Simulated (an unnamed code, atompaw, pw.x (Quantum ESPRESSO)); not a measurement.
## Ru (Z = 44): does the PAW (atompaw) potential hold in the solid?

ruthenium, PAW, made with atompaw 4.2.0.5 (PBEsol, scalar-relativistic). Core [Ar] 3d10 4s2, reference 4p6 4d7 5s1 5p0. Waves: 5s (bound): rc 2.75 bohr; 5s channel at 2.6 Ry: rc 2.75 bohr; 4p (bound): rc 1.85 bohr; 5p (bound, empty): rc 2.10 bohr; 4d (bound): rc 1.70 bohr; 4d channel at 3.65 Ry: rc 2.75 bohr. Local part: bessel scheme, radius 2.40 bohr. Core correction: smooth core density matched at 1.50 bohr. Augmentation charge: sinc compensation charge, radius 2.50 bohr; PAW radius 2.75 bohr; waves and projectors: modrrkj vanderbiltortho.

Crystal test: sc Ru in pw.x 7.5, no spin, 13³ k-points, Fermi–Dirac smearing 0.01 Ry, cutoffs 75/750 Ry. The reference is all-electron LAPW (unnamed code) with the same functional, mesh and smearing; V0 and B0 come from Birch–Murnaghan fits to the pressures at five volumes. Errors are pseudo minus all-electron; Δ is the rms difference of the E(V) curves that follow from these fits, minima aligned, over ±6 % about the mean V0. Mesh and smearing are coarse, so the numbers serve the comparison and aren't converged zero-temperature values; the lattice is a test structure that the element need not adopt.

All-electron: a0 = 2.482 Å (V0 = 15.29 Å³/atom), B0 = 244.4 GPa.

Question: How far does the potential miss the all-electron equation of state?

Answer: mean pressure error (GPa): +38.76. The pressure does not cross zero within the volumes sampled, so no fit is given. The largest radius (2.75 bohr) exceeds half the bond length (2.34 bohr), so the spheres overlap, which is one possible source of error among others. This is a poor potential for the solid.

| V (Å³/atom) | P all-electron (GPa) | P pseudo (GPa) |
| --- | --- | --- |
| 14.509 | 14.56 | 59.24 |
| 14.891 | 6.94 | 48.29 |
| 15.273 | 0.32 | 38.75 |
| 15.655 | -5.41 | 30.42 |
| 16.037 | -10.37 | 23.14 |

Question: At the middle volume, how do free energy and pressure move when the wave cutoff is lowered (ecutrho held at 750 Ry)?

Answer:

```csv
cutoff (Ry),shift of F (meV/atom),shift of P (GPa)
34,+164.8,-3.86
45,+48.7,-2.02
60,+5.1,-0.05
```

The run at the middle volume (84 k-points, 10 iterations) took about 9.5 s on one core of a shared host (AMD EPYC 9R45 96-Core Processor, 96 threads, 376 GiB, load 32).
